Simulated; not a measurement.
The elements of this relaxed trial crystal are hidden behind letters.

```
lattice vectors (Å)
   6.5273    0.0000    0.0000
   0.0000    6.5273    0.0000
   0.0000    0.0000    6.5273
fractional positions
X 0.5000 0.5000 0.5000
Z 0.0000 0.5000 0.0000
Z 0.0000 0.0000 0.5000
Z 0.5000 0.0000 0.0000
Q 0.2590 0.7410 0.7410
Q 0.2590 0.2590 0.2590
Q 0.7410 0.7410 0.2590
Q 0.7410 0.2590 0.7410
```

These are results of DFT PBE, scalar-relativistic, plane waves, PAW, not measurements. Settings of the last relaxation (8-atom cell): 420 eV, 6×6×6 k points, Gaussian smearing of 0.10 eV, no spin polarisation.

* Space group: P-43m (No. 215)
* Conventional cell: a = 6.527 Å
* Volume per atom: 34.76 Å³
* Density: 5.13 g/cm³
* Energy over the elements: −0.13 eV/atom
* Gap on the 6×6×6 mesh of the 8-atom cell: 0 eV (the bands meet within 0.015 eV)

Energies are uncorrected and count from the elements' standard states at the same level.

Q: X is a p-block element of period 3, Z is a p-block element of period 5 and Q is a p-block element of period 5. Which elements are they?

A: X = Al, Z = In, Q = Sb, so the formula is AlIn3Sb4. Density times volume gives a mean mass of 5.13 × 34.76/1.6605 = 107.4 u per atom, and this set has 107.3 u. Al has 4 Sb at 2.72 Å; In is surrounded by 4 Sb at 2.86 Å; around Sb lie 1 Al at 2.72 Å and 3 In at 2.86 Å. Other sets within the hints have nearly the same mass, so mass alone doesn't settle it; this one was computed.

These runs have no spin–orbit coupling, which can matter for Sb. The zero gap may come from the functional, which often closes small gaps. A structure relaxed within its symmetry needn't be a true minimum.

Wall-clock times with 8 atoms in the input, where recorded: PBE single point, 3.9 s; PBE cell relaxation, 17 s. They ran on 4 threads of Intel Xeon Platinum 8488C (Sapphire Rapids). Launch command: `dft run input.yaml --threads 4 --pin off --max-ram 8192MiB --backend cpu --events-out ev --progress --plain --runs-dir out`. Each time covers all that its run computed. The hosts were shared with other jobs. The program was a development build.
